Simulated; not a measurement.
## How far is this BaY2 from the hull?

The calculation used DFT PBE, scalar-relativistic, plane waves, PAW. All cells share a 420 eV cutoff and Γ-centred k meshes spaced at most about 0.3 Å⁻¹ (about 0.25 or finer for metals, 2π included). No spin polarisation.

The zero of energy is the elements' standard structures at the same level; no fitted shifts are applied.

All energies are static (0 K, no zero-point motion).

The competitors are the elements and 1 reference phase of this chemical system (from databases or known types: Ba3Y), relaxed at the same level; other known phases may be missing.

The candidate was reached from: ordered superstructure of bcc.

```
Ba Y
1.0
     6.11491    0.00000    0.00000
    -3.05745    5.29567    0.00000
     0.00000    0.00000    3.58045
Ba Y
1 2
Direct
  0.00000 0.00000 0.00000
  0.66667 0.33333 0.69880
  0.33333 0.66667 0.30120
```

**Question.** Into what would it decompose?

**Answer.** Its formation energy is 0.291 eV/atom. The lowest competing mixture at this composition is this:

```tsv
phase	space group	source	share of atoms	ΔE_f (eV/atom)
Ba	-	element	0.3333	-0.0014
Y	-	element	0.6667	0.000
```

The lowest database cell of Ba (-0.0014) lies slightly below the reference, hence the non-zero entry.

The mixture lies at 0.000 eV/atom, and the candidate lies 0.29 eV/atom above it. The candidate matches no cell in the subsets of the Crystallography Open Database and the Materials Project at hand. A phase this far over the hull is unlikely to be made.
